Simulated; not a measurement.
# NaCoO2: the cost of one run

Computed with an electronic-structure code (DFT PBE+U (U_eff = 3.3 eV on Co 3d), scalar-relativistic, plane waves, PAW, unless a step's input says otherwise).

These runs use a low cutoff (300 eV) and a coarse mesh on purpose, to show what cheap settings give: their numbers aren't properties of the material.

## Step 1: The starting structure

It takes space group R-3m (No. 166, trigonal). Conventional cell: a = 2.881 Å, b = 2.881 Å, c = 15.440 Å, α = 90.00°, β = 90.00°, γ = 120.00°. Na (site symmetry -3m) is surrounded by 6 O at 2.30 Å. Around Co (site symmetry -3m) lie 6 O at 1.93 Å. O (site symmetry 3m) is surrounded by 3 Co at 1.93 Å and 3 Na at 2.30 Å.

Coordinates:

```xyz
4
Lattice="1.4407 0.8318 5.1467 -1.4407 0.8318 5.1467 0.0000 -1.6636 5.1467" Properties=species:S:1:pos:R:3 pbc="T T T"
Na    0.0000    0.0000    0.0000
Co    0.0000    0.0000    7.7200
O     0.0000    0.0000    3.5603
O     0.0000    0.0000   11.8796
```

Starting moments: Co 4.00 μB.

## Step 2: First run, at the start cell

Contents of input.yaml:

```yaml
crystal:
  lattice:
    - [1.4406845822, 0.8317796313, 5.146655142]
    - [-1.4406845822, 0.8317796313, 5.146655142]
    - [0.0, -1.6635592627, 5.146655142]
  atoms:
    - { symbol: Na, position: [0.0, 0.0, 0.0] }
    - { symbol: Co, position: [0.5, 0.5, 0.5], spin: 4.0 }
    - { symbol: O, position: [0.23059294, 0.23059294, 0.23059294] }
    - { symbol: O, position: [0.76940706, 0.76940706, 0.76940706] }
basis:
  ecutwfc: 300
  ecutrho_ratio: 4
kpoints:
  mp_grid: { grid: [6, 6, 6] }
hamiltonian:
  xc: pbe
  hubbard: { sites: [{ species: Co, l: d, u_eff: 3.3 }] }
scf:
  occupations: { method: gaussian, width: 0.05 }
output:
  forces: true
  stress: true
  eigenvalues: true
  populations: true
  hubbard: { sites: [{ species: Co, l: d }] }
magnetization:
  spin_polarized: true
```

Command:

```console
$ dft run input.yaml --threads 2 --pin off --max-ram 5120MiB --backend cpu --events-out ev --progress --plain --runs-dir out
```

Q: Estimate wall time and peak memory on 2 threads of Intel Xeon Platinum 8259CL at 2.50GHz (Skylake/Cascade Lake), shared host.

About 42 s, with a peak of 0.64 GiB.
